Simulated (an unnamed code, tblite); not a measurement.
# SnGeCl₂ with GFN2-xTB from a Python script

These are simulated results from tblite 0.8.0, not measurements. The cell was built from a prototype and was relaxed with r2SCAN in plane waves (unnamed code). It may be hypothetical. It is a single sheet, repeated along a and b, with vacuum along c. All runs are without spin polarisation.

The sheet's in-plane cell has a = 4.463 Å, b = 4.463 Å (γ = 120.0°), and its outermost atoms lie 5.22 Å apart along the normal. Ge is surrounded by 1 Cl at 2.18 Å and 3 Sn at 2.67 Å; Sn is surrounded by 1 Cl at 2.34 Å and 3 Ge at 2.67 Å; Cl is surrounded by 1 Ge at 2.18 Å; Cl is surrounded by 1 Sn at 2.34 Å.

tblite solves periodic systems at the zone centre alone, so the script builds a cluster of 3×3×1 conventional cells (36 atoms), which folds in a coarse mesh of k points.

The script, run.py:

```python
import json
from ase import Atoms
from ase.build import make_supercell
from ase.units import Bohr, GPa, Hartree
from tblite.interface import Calculator

atoms = Atoms(['Ge', 'Sn', 'Cl', 'Cl'],
              cell=[[4.46287669, 0.0, 0.0], [-2.23143834, 3.86496458, 0.0], [0.0, 0.0, 34.36066666]],
              scaled_positions=[[0.333333333, 0.666666667, 0.301029629], [0.666666667, 0.333333333, 0.280714799], [0.333333333, 0.666666667, 0.364381652], [0.666666667, 0.333333333, 0.212597072]],
              pbc=True)
cluster = make_supercell(atoms, [[3, 0, 0], [0, 3, 0], [0, 0, 1]])
calc = Calculator('GFN2-xTB', cluster.numbers, cluster.positions / Bohr, lattice=cluster.cell[:] / Bohr, periodic=cluster.pbc)
calc.set('temperature', 0.02 / Hartree)
calc.set('max-iter', 150)
res = calc.singlepoint()
levels = res.get('orbital-energies') * Hartree
nv = round(res.get('orbital-occupations').sum() / 2)
cells = len(cluster) // len(atoms)
out = {'energy_per_cell': res.get('energy') * Hartree / cells, 'homo': levels[nv - 1], 'lumo': levels[nv],
       'stress': (-res.get('virial') * Hartree / cluster.get_volume() / GPa).tolist(), 'charges': res.get('charges')[:len(atoms)].tolist(), 'electrons': 2 * nv / cells}
json.dump(out, open('results.json', 'w'))
for key, value in out.items():
    print(key, value)
```

Command: `python run.py`.

What it printed:

```
------------------------------------------------------------
  cycle        total energy    energy error   density error
------------------------------------------------------------
      1     -118.0258423699  -1.1809092E+02   7.6675588E-01
      2     -112.0178070559   6.0080353E+00   1.0001619E+00
      3     -25.99094828005   8.6026859E+01   1.3473682E+00
      4     -116.0497863067  -9.0058838E+01   1.0078188E+00
      5     -117.1372781749  -1.0874919E+00   8.4086227E-01
      6      199.8281526530   3.1696543E+02   1.7162715E+00
      7     -116.8654074346  -3.1669356E+02   6.5848275E-01
      8     -117.9338892340  -1.0684818E+00   3.6638739E-01
      9     -119.7161049335  -1.7822157E+00   2.8080703E-01
     10     -119.6569169524   5.9187981E-02   7.9373790E-02
     11     -119.7281827683  -7.1265816E-02   6.2257763E-02
     12     -119.7509928938  -2.2810125E-02   5.3862270E-02
     13     -119.7647423961  -1.3749502E-02   5.1733660E-02
     14     -119.7790484437  -1.4306048E-02   4.7585352E-02
     15     -119.7944392458  -1.5390802E-02   2.3907143E-02
     16     -119.7990236774  -4.5844316E-03   2.2552287E-02
     17     -119.8034612425  -4.4375650E-03   2.3316452E-02
     18     -119.8078204902  -4.3592478E-03   2.0684232E-02
     19     -119.8191328623  -1.1312372E-02   1.0513797E-02
     20     -119.8262945953  -7.1617330E-03   6.0671838E-03
     21     -119.8308088285  -4.5142332E-03   6.3751603E-03
     22     -119.8311200604  -3.1123198E-04   7.0536305E-03
     23     -119.8312589723  -1.3891190E-04   5.7560157E-03
     24     -119.8312913125  -3.2340137E-05   4.6265079E-03
     25     -119.8310974736   1.9383892E-04   2.9899381E-03
     26     -119.8310044375   9.3036083E-05   2.7866687E-03
     27     -119.8310083296  -3.8920905E-06   2.7432021E-03
     28     -119.8310722832  -6.3953651E-05   2.5903535E-03
     29     -119.8312571314  -1.8484818E-04   2.2666588E-03
     30     -119.8313729867  -1.1585527E-04   2.0495883E-03
     31     -119.8315700452  -1.9705849E-04   1.6153887E-03
     32     -119.8318001805  -2.3013533E-04   8.6249481E-04
     33     -119.8318475419  -4.7361389E-05   5.9938297E-04
     34     -119.8318494315  -1.8896202E-06   5.8597057E-04
     35     -119.8318467611   2.6704271E-06   6.0579091E-04
     36     -119.8318661874  -1.9426317E-05   4.8424046E-04
     37     -119.8318742784  -8.0910159E-06   4.1836417E-04
     38     -119.8318888183  -1.4539911E-05   2.1595251E-04
     39     -119.8318915035  -2.6851711E-06   8.1000982E-05
     40     -119.8318916645  -1.6103486E-07   3.0151972E-05
     41     -119.8318916871  -2.2566724E-08   1.7580919E-05
------------------------------------------------------------

energy_per_cell -362.3102069697043
homo -10.432982629846833
lumo -10.432982606429565
stress [[0.6859081769212617, -3.5216152193133963e-07, -2.9428530879860492e-09], [-3.521615219398377e-07, 0.6859077816048511, -3.8675223303891295e-09], [-2.942853082040806e-09, -3.86752233563613e-09, -0.7663996547482388]]
charges [0.14640568913002835, 0.07681600125277052, -0.12610147923529622, -0.09711792175683978]
electrons 22.0
```

The cycle table is in hartree for the whole cluster, and the lines after it are in eV (the energy for one cell). The printed stress is in GPa and positive in compression, and the pressure is its mean diagonal, here averaged over the vacuum too.

GFN2-xTB gives no gap at the points read. On the same cell, plane-wave PBE (unnamed code, 6×6×1 k points and the special points) gives no gap at the points read and r2SCAN a gap of 0.12 eV; on shared hosts these took about 17 and 47 core-seconds on the 4-atom cell. Spin-orbit coupling, left out in all these runs, can cut or reorder the gap by tenths of an eV, up to about 1 eV with Pb or Bi.

xTB was fitted mostly to molecules, and a small cluster samples few k points, so gaps, pressures and kinks along a curve can be far from a solid's.

Spin-orbit coupling is left out, which matters wherever the heavy atoms make up the band edges.
